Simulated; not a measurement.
## ZrIr: input and output

input.yaml

```yaml
crystal:
  lattice:
    - [3.231003, 0.0, 0.0]
    - [0.0, 3.231003, 0.0]
    - [0.0, 0.0, 3.231003]
  atoms:
    - { symbol: Ir, position: [0.0, 0.0, 0.0] }
    - { symbol: Zr, position: [0.5, 0.5, 0.5] }
  symmetry: { tolerance: 0.0003 }
kpoints:
  mp_grid: { grid: [10, 10, 10], shift: [0, 0, 0] }
  band_path:
    path:
      - [0.0, 0.0, 0.0]
      - [0.0, 0.5, 0.0]
      - [0.5, 0.5, 0.0]
      - [0.0, 0.0, 0.0]
      - [0.5, 0.5, 0.5]
      - [0.0, 0.5, 0.0]
      - [0.5, 0.5, 0.5]
      - [0.5, 0.5, 0.0]
    npoints: 8
magnetization:
  spin_polarized: false
scf:
  occupations: { method: fermi_dirac }
  lower_state_search: "off"
  max_iter: 200
hamiltonian:
  pseudopotentials: { kind: paw }
  xc: pbe
basis:
  ecutwfc: 420
  fft_grid_basis: typed
output:
  forces: true
  stress: true
  eigenvalues: true
  bader: true
  populations: true
  elf: true
  write_potential: true
  volumetric_format: npy
  dos:
    e_range: [-12, 8]
    de: 0.05
    projected: { site_lists: { Ir: [Ir], Zr: [Zr] } }
checkpoint:
  read: saved_state
```

The saved state is an earlier solution for the same cell, perhaps on another mesh. 

Excerpt of what it printed:

```
Pseudopotentials: kind: paw
Pseudopotential: Ir, paw, valence charge 17, recommended cutoff 420 eV (normal), Ir.paw
Pseudopotential: Zr, paw, valence charge 12, recommended cutoff 420 eV (normal), Zr.paw
Functional definition: PBE
  exchange = pbe_x(kappa = kappa, mu = beta*pi^2/3)
  correlation = pbe_c(beta = beta)
Crystal: 2 atoms, lattice volume = 33.730 Å³
Basis set: ecut = 420 eV, 691 PW (Γ), exchange–correlation on 48×48×48 points (8 copies of the dense FFT grid, shifted against one another)
Bands: 19, of which v1, the nominal top of the filled ones, is band 15 counted from 1 (14 counted from 0)
Symmetry: 48 space group operations
Space group: Pm-3m (ITA 221), of the structure as read, at distance tolerance 9.7e-4 Å
k-points: 56 of 1000
Initial density: read from a saved state, or passed on in memory by an earlier SCF of this step, an earlier step, the calling program or the single point that the run made first
Functional: x = pbe(κ = 0.804, μ = 0.2195), c = pbe(β = 0.0667)
SCF iter   1: F=—  Δρ=3.84e-3  dr2=9.16e-3
SCF iter   2: F=—  Δρ=1.73e-3  dr2=1.77e-3
SCF iter   3: F=—  Δρ=1.67e-4  dr2=6.49e-6
SCF iter   4: F=—  Δρ=1.57e-5  dr2=3.60e-8
SCF iter   5: F=-16120.6408 eV  Δρ=2.96e-6  dr2=1.52e-9
SCF iter   6: F=-16120.6408 eV  Δρ=9.13e-7  dr2=2.92e-10
Free energy (F): -16120.6408 eV
Harris-Foulkes:  -16120.6408 eV  (|F-HF|=2.29e-10)
Internal energy: -16120.5842 eV  (E = F + TS)
E sigma→0 (E₀):  -16120.6125 eV
Entropy (-TS):   -0.0566 eV (-28.303 meV/atom)
Fermi energy:    20.9637 eV
--- Per-component energies (eV) ---
  E_band       = -181.2500
  E_kinetic    = 961.7699
  E_local      = -1828.9014  (includes V_loc(G=0)·N_el)
  E_nonlocal   = 153.2901
  E_hartree    = 669.9983
  E_xc         = -432.1017
  E_vxc        = -494.2912  (∫ρ·V_xc dr)
  E_paw        = -12177.8986  (= ΣΔE_a)
  E_vpaw       = -313.1147  (= ΣTr[D̂ρ^β])
  E_aug_tail   = 0.0000  (compensation charges beyond the density's cutoff)
  E_ewald      = -3466.7408
  E_smearing   = -0.0566  (= −TS)
--- Stress (GPa, compression-positive) ---
       15.1312       0.0000       0.0000
        0.0000      15.1312       0.0000
        0.0000       0.0000      15.1312
  P = ⅓ Tr σ = 15.1312 GPa (151.312 kbar)
--- Löwdin populations: 2 sites ---
  site symbol       q [e]
     0     Ir     16.8613
     1     Zr     11.9126
  spilling = 0.0078 (of n_electrons = 29.0000)
--- Bader charges: 2 sites ---
  site symbol  charge [e]  shift [e]
     0     Ir     -1.5618     0.0009
     1     Zr      1.5618     0.0009
```

Absolute energies hang on the potentials; compare differences alone.

Origin: a known structure type with other elements, at an estimated volume, so it need not be a known compound. Caveats: atoms or cell far from equilibrium.

Cost: the run behind this (2 atoms in its input) took 10 s (wall time) on one thread (processor not recorded). The program was a development build.
